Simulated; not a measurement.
Computed with DFT PBE, scalar-relativistic, plane waves, PAW. Settings: cutoff 420 eV, Γ-centred meshes spaced at most about 0.3 Å⁻¹, and about 0.25 Å⁻¹ or finer for metals (2π included), Gaussian smearing. Cells run with spin keep no moment; the others have no spin polarisation.

All energies are static (0 K, no zero-point motion).

Two forms of PdPt2 were relaxed alike.

A.

```
Pd Pt
1.0
     0.00000    3.01607    3.01607
     3.01607    0.00000    3.01607
     3.01607    3.01607    0.00000
Pd Pt
1 2
Direct
  0.00000 0.00000 0.00000
  0.25000 0.25000 0.25000
  0.75000 0.75000 0.75000
```

B.

```
Pd Pt
1.0
     0.00000    3.69383    3.69383
     3.69383    0.00000    3.69383
     3.69383    3.69383    0.00000
Pd Pt
2 4
Direct
  0.50000 0.50000 0.50000
  0.75000 0.75000 0.75000
  0.62500 0.12500 0.12500
  0.12500 0.12500 0.12500
  0.12500 0.12500 0.62500
  0.12500 0.62500 0.12500
```

**Question.** Which would you expect to be lower, and how large is the difference?

**Answer.** B is lower, by 0.32 eV/atom. A has the fluorite type, space group Fm-3m (No. 225), 18.3 Å³/atom and no gap on its mesh; B has the cubic Laves (C15) type, space group Fd-3m (No. 227), 16.8 Å³/atom and no gap. Counting all near atoms (those within 1.25 times the shortest distance at each site; a plus sign parts nearer from farther groups), A has Pd 8, Pt 4+6 and B has Pd 16, Pt 6+6. The denser one is the lower, and pressure would at first widen the difference. Even the lower one lies +0.18 eV/atom against the reference forms of the elements (uncorrected), so neither is stable at this level. In A, around Pd lie 8 Pt at 2.61 Å; Pt is surrounded by 4 Pd at 2.61 Å and 6 Pt at 3.02 Å. In B, Pd has 12 Pt at 3.06 Å and 4 Pd at 3.20 Å; Pt has 6 Pt at 2.61 Å and 6 Pd at 3.06 Å. Both come from invented guesses. The lowest form computed isn't among them: it has space group P6/mmm (No. 191), 15.9 Å³/atom and lies 99 meV/atom below the best shown.

These runs have no spin–orbit coupling, which can matter for Pt. Cells relaxed within their symmetry can be saddle points. Some candidate types were left out of the draw beforehand, so a known form may be missing.
